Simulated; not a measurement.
**Surface calculation: fcc Ag (111), 4 layers**

The slab is cut from the fcc crystal, the stable phase, as relaxed on PAW files (17.28 Å³/atom), with 16 Å of vacuum and a dipole correction:

```
CELL_PARAMETERS angstrom
2.90181 0.00000 0.00000
-1.45091 2.51304 0.00000
0.00000 0.00000 23.10800
ATOMIC_POSITIONS crystal
Ag 0.00000 0.00000 0.34620
Ag 0.33333 0.66667 0.44873
Ag 0.66667 0.33333 0.55127
Ag 0.00000 0.00000 0.65380
```

Level of theory: DFT with r²SCAN, scalar-relativistic, in the program; a Γ-centred 16×16×1 k mesh, Fermi–Dirac smearing of 0.05 eV, no spin polarisation. LAPW: all electrons, basis error target 1 meV/atom; PAW: frozen-core files, cutoff 500 eV.

The bulk energy comes from a cell in the slab's orientation on a 16×16×6 mesh. The surface energy is (E(slab) − N·E(bulk))/2A at zero smearing, the mean of both faces; thin slabs carry quantum-size effects.

The PAW files were made under PBE.

**Question.** As cut, the LAPW slab lies 0.842 eV above 4 atoms of bulk. What surface energy is that?

**Answer.** Over two faces of 7.29 Å² it is 57.7 meV/Å², and times 16.02 J/m² per eV/Å² that gives γ = 0.925 J/m².

| method | γ as cut (J/m²) | γ relaxed (J/m²) | Φ as cut (eV) | Φ relaxed (eV) |
| --- | --- | --- | --- | --- |
| LAPW | 0.925 | 0.924 | 4.49 | 4.47 |

**Question.** How do the spacings between the planes relax?

**Answer.** From the bottom face up: d12 -0.5 % of 2.369 Å, d23 -1.2 % of 2.369 Å, d34 -0.5 % of 2.369 Å.

**Question.** What changes if the vacuum is set to 9 Å?

**Answer.** LAPW then gives: no gap, work function 4.45 eV; PAW: no gap, work function 4.44 eV. The program warns that the vacuum is too thin.

**Question.** What changes if relativity is switched off, at the same positions?

**Answer.** LAPW then gives: no gap, work function 4.22 eV.

**Question.** A 3d core hole is made on one atom of each kind in every 1×1 cell (PAW hole dataset, neutral cell, valence without spin). What does it cost by layer?

**Answer.** layer 1 371.05 eV, layer 2 371.34 eV. Shifts between layers mean more than the absolute values, and a whole layer of holes screens otherwise than one hole.

Run times: 10 timed runs behind this (inputs of 3 to 4 atoms) took 23 s to 4 min of wall time each (median 1.8 min), on one thread of Arm Neoverse V2. Launch command: `dft run input.yaml --threads 1 --pin off --max-ram 3584MiB --backend cpu --events-out ev --progress --plain --runs-dir out`. The hosts were shared, and the program was a development build.
